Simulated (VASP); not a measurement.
Set up this calculation in VASP 6.6.1, as the native input.

```
Task                   : single point
Functional             : PBE
Potentials or basis    : VASP PAW PBE potentials, release 64 (O, Hf_pv)
Cutoff                 : 520 eV
k mesh                 : 3 × 3 × 3
Occupations            : fermi-dirac, width 0.1 eV
Spin                   : no spin polarisation
Dipole correction      : no
Further INCAR settings : ALGO = Fast; EDIFF = 1e-06; NBANDS = 56
```

The structure of HfO2 lies in POSCAR:

```
HfO2
1.0
    5.7846150000     -0.8845070000     -1.6334690000
   -0.1047760000      5.0960700000     -1.3748930000
    1.1103250000      1.4143730000      4.6244290000
O Hf
8 4
Direct
    0.0706030308      0.3018295246      0.6618045520
    0.8001203105      0.6859349930      0.6529913085
    0.7790546102      0.3513078769      0.4682256547
    0.3396027289      0.6529152157      0.6902941076
    1.0049654934      0.6267539061      0.3307304616
    0.6674167893      0.8602929931      0.8145181707
    0.2095664639      0.8549574019      0.3255161382
    0.5233533967      0.0625444190      0.1713734676
    0.8174302370      0.3965233676      0.0020885074
    0.0589379133      0.9324508471      0.9139408123
    0.4451757607      0.1711809909      0.5997588785
    0.3287164500      0.4979032593      0.0832037505
```

The cell was built by a generator and needn't be a form met in nature.

The input as run:

INCAR

```
SYSTEM = HfO2
PREC = Accurate
ENCUT = 520
EDIFF = 1E-6
ISMEAR = -1
SIGMA = 0.1
LREAL = .FALSE.
LASPH = .TRUE.
NELM = 100
ALGO = Fast
ISIF = 2
LWAVE = .FALSE.
LCHARG = .TRUE.
GGA = PE
LELF = .TRUE.
LVHAR = .TRUE.
NBANDS = 56
```

KPOINTS

```
Automatic mesh
0
G
  3 3 3
  0 0 0
```

Potentials or basis: VASP PAW PBE potentials, release 64 (O, Hf_pv).

Run with:

```bash
$ cat potpaw_PBE.64/O/POTCAR potpaw_PBE.64/Hf_pv/POTCAR > POTCAR
$ mpirun -np 1 vasp_std > vasp.out
```

Results of the run:

```yaml
Pressure: -9.7 GPa
Largest_force: 6.363 eV/Å
Band_gap_on_the_k_mesh: none (metal or under the smearing width)
```

Caveat: the k mesh is coarse (spacing up to 0.42 Å⁻¹), so the values aren't converged.

Wall time 2.8 min on 1 thread of Intel(R) Xeon(R) Platinum 8259CL CPU @ 2.50GHz (Skylake/Cascade Lake) (shared host), peak memory 0.31 GiB.
